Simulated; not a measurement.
The numbers come from plane-wave PAW DFT: PBE, no spin polarisation, 420 eV, 5×5×5 Γ-centred k points, fermi-dirac occupations (width 0.1 eV). Nothing was relaxed.

Computed maps in the lattice plane spanned by a (left to right, 5.73 Å, 17 points from zero) and c (bottom to top, 5.60 Å, 17 points from zero), 90° apart, at height 0.000 along b. The fields are smooth PAW ones with compensation charges, not the true ones near nuclei.

Valence density. Digits on a logarithmic scale: 0 up to 0.03 e/Å³, each further digit a factor of 1.6, 9 from 1.3 e/Å³ up:
```
45799985335899975
55689864334689865
66666543333456666
76554333443334556
76555433443345556
66677754334577766
55799985335899975
45899996336999985
45899996336999985
55799985335899975
66677754334577766
76555433443345556
76554333443334556
66666543333456666
55689864334689865
45799985335899975
45899996336999985
```

ELF. Ten even steps from '0' (0.04) to '9' (0.84):
```
02897996006997982
11589971001799851
32235410000145322
43110000110000113
33112100110012113
22368840000488632
12699994004999962
03884797007974883
03884797007974883
12699994004999962
22368840000488632
33112100110012113
43110000110000113
32235410000145322
11589971001799851
02897996006997982
03882697007962883
```

**Question.** The cell is SrBiBrO2. Which atoms lie within 0.2 Å of this plane, and where (fractions of a and c)?

**Answer.** O at (0.25, 0.00), O at (0.75, 0.50), O at (0.75, 0.00), O at (0.25, 0.50). The whole cell:
```
Br O Sr Bi
1.0
     5.73034    0.00000    0.00000
     2.86517   -6.60361    0.00000
     0.00000    0.00000   -5.59763
Br O Sr Bi
2 4 2 2
Cartesian
  5.7303 -3.3744 -4.1982
  2.8652 -3.2292 -1.3994
  1.4154 0.0000 0.0000
  4.3149 0.0000 -2.7988
  4.3149 0.0000 0.0000
  1.4154 0.0000 -2.7988
  2.8652 -1.2547 -4.1982
  5.7303 -5.3489 -1.3994
  2.8652 -5.6276 -4.1982
  5.7303 -0.9760 -1.3994
```

Origin: a known structure type with other elements, at an estimated volume, so it need not be a known compound.

Run time: the run behind this (10 atoms in its input) took 1.7 min on one thread (processor not recorded). The program was a development build.
